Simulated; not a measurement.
A crystal relaxed with r2SCAN in a plane-wave code has space group P2 (No. 3) and a = 4.219 Å, b = 5.116 Å, c = 4.599 Å, β = 91.9°.

| atom | site | x | y | z |
| --- | --- | --- | --- | --- |
| Xx | 1d | 0.5000 | 0.3250 | 0.5000 |
| Si | 1a | 0.0000 | 0.1467 | 0.0000 |
| Si | 1c | 0.5000 | 0.6587 | 0.0000 |
| Si | 1b | 0.0000 | 0.8416 | 0.5000 |
| O | 2e | 0.7962 | 0.1092 | 0.3164 |
| O | 2e | 0.2637 | 0.3887 | 0.1476 |
| O | 2e | 0.2397 | 0.8854 | 0.1748 |
| O | 2e | 0.7360 | 0.6306 | 0.3253 |

With r2SCAN the valence top lies at Γ and the conduction bottom at B, 3.06 eV higher; the smallest vertical gap, at B–Γ (0.20 of the way from B), is 3.33 eV. HSE06 gives an indirect gap of 4.37 eV, from Γ to B; the least direct gap is 4.68 eV at B–Γ (0.20 of the way from B). PBE gives an indirect gap of 2.65 eV, from Γ to B; the least direct gap is 2.92 eV at B–Γ (0.20 of the way from B). Meshes: r2SCAN 6×6×6, HSE06 4×4×4, PBE 6×6×6. r2SCAN's ε∞ is 4.5, 4.2 and 4.2 along x, y and z.

**Question.** Which element is Xx?
A. Zr
B. Ti
C. Sn
D. Hf

**Answer.** B. Xx is Ti: a 12-atom cell of TiSi3O8 built on monoclinic HfO2 (relaxed group P2). Ti has 6 O at 1.89–2.03 Å; Si has 6 O at 1.72–1.84 Å; Si has 6 O at 1.77–1.85 Å; Si has 6 O at 1.73–1.85 Å; O has 2 Si at 1.72–1.81 Å and 1 Ti at 1.89 Å; O has 2 Si at 1.78–1.85 Å and 1 Ti at 1.90 Å; O has 3 Si at 1.80–1.85 Å; O has 2 Si at 1.73–1.77 Å and 1 Ti at 2.03 Å.

(Calculated; spin-unpolarised; the phase may be known or hypothetical.)

The meshes of the hybrids are coarse, so their gaps aren't converged to the digits shown.

For a response run the program warns that the ground state's bands aren't all converged, so ε∞ carries an extra error.

Timing: 7 timed runs behind this (inputs of 12 atoms) took 9.9 to 76 s of wall time each (median 59 s), on one NVIDIA H100 GPU, with 2 threads of AMD EPYC 7R13 (Zen 3). Among them: PBE band structure, 9.9 s; r2SCAN single point, 15 s; r2SCAN relaxation, 24 s; HSE06 single point, 76 s; PBE relaxation, 76 s. Each time covers all that its run computed. The hosts were shared, and the program was a development build.
